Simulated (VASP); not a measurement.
# Settings for ZnSe: levels at Γ with a hybrid functional

ZnSe, F-43m (no. 216), 2 atoms in the cell. B3LYP; PAW potentials Se, Zn (PBE set). VASP 6.6.1.

Wanted: direct gap at Γ within 0.02 eV; width of the valence levels at Γ within 0.03 eV.

Exchange at q = 0: truncated.

POSCAR:
```
ZnSe
1.0
    0.0000000000      2.8338000000      2.8338000000
    2.8338000000      0.0000000000      2.8338000000
    2.8338000000      2.8338000000      0.0000000000
Se Zn
1 1
Direct
    0.7500000000      0.7500000000      0.7500000000
    0.0000000000      0.0000000000      0.0000000000
```

The series start from k mesh: 4 x 4 x 4; ENCUT (eV): 450; PRECFOCK: Fast; NKRED: 1; LMAXFOCK: 4; EDIFF (eV): 1e-6; ALGO: Normal (ACE). Each series keeps the choices made before it, and each single choice may use up half of a tolerance. Times cover all steps of a run.

## k mesh

| k mesh | Direct gap at Γ (eV) | Width of the valence levels at Γ (eV) |
|---|---|---|
| 2 x 2 x 2 | 2.844 | 14.036 |
| 4 x 4 x 4 | 2.714 | 14.220 |
| 6 x 6 x 6 | 2.658 | 14.230 |
| 8 x 8 x 8 (reference) | 2.639 | 14.235 |

Chosen: 8 x 8 x 8; the next looser run is off by more than half of the tolerance, so convergence isn't shown beyond this value.

## ENCUT (eV)

| ENCUT (eV) | Direct gap at Γ (eV) | Width of the valence levels at Γ (eV) | Time (s) |
|---|---|---|---|
| 300 | 2.632 | 14.240 | 298 |
| 350 | 2.635 | 14.238 | 257 |
| 400 | 2.638 | 14.236 | 354 |
| 450 | 2.639 | 14.235 | 415 |
| 520 | 2.639 | 14.235 | 689 |
| 600 | 2.639 | 14.235 | 686 |
| 700 (reference) | 2.639 | 14.235 | 898 |

Chosen: 300, the loosest value from which every tighter one stays within half of the tolerance.

## PRECFOCK

| PRECFOCK | Direct gap at Γ (eV) | Width of the valence levels at Γ (eV) |
|---|---|---|
| Low | 2.632 | 14.240 |
| Fast | 2.632 | 14.240 |
| Normal | 2.632 | 14.240 |
| Accurate (reference) | 2.632 | 14.240 |

Chosen: Low.

## NKRED

| NKRED | Direct gap at Γ (eV) | Width of the valence levels at Γ (eV) |
|---|---|---|
| 2 | 2.729 | 14.225 |
| EVENONLY | 2.627 | 14.242 |
| 1 (reference) | 2.632 | 14.240 |

Chosen: EVENONLY.

## LMAXFOCK

| LMAXFOCK | Direct gap at Γ (eV) | Width of the valence levels at Γ (eV) |
|---|---|---|
| 2 | 2.621 | 14.247 |
| 4 | 2.627 | 14.242 |
| 6 (reference) | 2.627 | 14.242 |

Chosen: 2.

## EDIFF (eV)

| EDIFF (eV) | Direct gap at Γ (eV) | Width of the valence levels at Γ (eV) |
|---|---|---|
| 0.0001 | 2.623 | 14.247 |
| 1e-5 | 2.621 | 14.247 |
| 1e-6 | 2.621 | 14.247 |
| 1e-7 (reference) | 2.621 | 14.247 |

Chosen: 0.0001.

## ALGO

| ALGO | Direct gap at Γ (eV) | Width of the valence levels at Γ (eV) |
|---|---|---|
| Normal (ACE) | 2.623 | 14.247 |
| All | 2.620 | 14.248 |
| Damped, TIME 0.4 | 2.619 | 14.247 |
| Normal, LFOCKACE off | 2.623 | 14.247 |
| Normal, no PBE start | 2.623 | 14.247 |

Chosen: Normal (ACE).

A joint check of all choices isn't shown.

## The input

INCAR.step1:
```
PREC = Accurate
ENCUT = 300
EDIFF = 1E-5
ISMEAR = 0
SIGMA = 0.02
LREAL = False
LASPH = True
GGA_COMPAT = False
ALGO = Normal
NELM = 150
ISIF = 2
LWAVE = True
LCHARG = False
GGA = PE
NBANDS = 16
KPAR = 4
```

INCAR.step2:
```
PREC = Accurate
ENCUT = 300
EDIFF = 1E-4
ISMEAR = 0
SIGMA = 0.02
LREAL = False
LASPH = True
GGA_COMPAT = False
ALGO = Normal
NELM = 150
ISIF = 2
LWAVE = False
LCHARG = False
ISTART = 1
GGA = B3
LHFCALC = True
AEXX = 0.2
AGGAX = 0.72
AGGAC = 0.81
ALDAC = 0.19
NBANDS = 16
PRECFOCK = Low
HFRCUT = -1
KPAR = 4
EVENONLY = True
LMAXFOCK = 2
```

KPOINTS:
```
Automatic mesh
0
Gamma
  8 8 8
  0 0 0
```

Commands (each step's output is kept before the next begins):
```
cat potpaw_PBE.64/Se/POTCAR potpaw_PBE.64/Zn/POTCAR > POTCAR
cp INCAR.step1 INCAR
mpirun -np 4 vasp_std > vasp.out
cp INCAR.step2 INCAR
mpirun -np 4 vasp_std > vasp.out
```

The chosen input took VASP 6.6.1 59 s on 4 cores (Intel Xeon 6975P-C (Granite Rapids)), a shared host.

## An input that fails: NKRED 5

VASP's message: internal error in FOCK_FCC: number of k-points incorrect 0 64 5 5 5 If you are not a developer, you should not encounter this problem. Please submit a bug report.

Changes against the starting input:
```
(step 2)
+ NKRED = 5
```
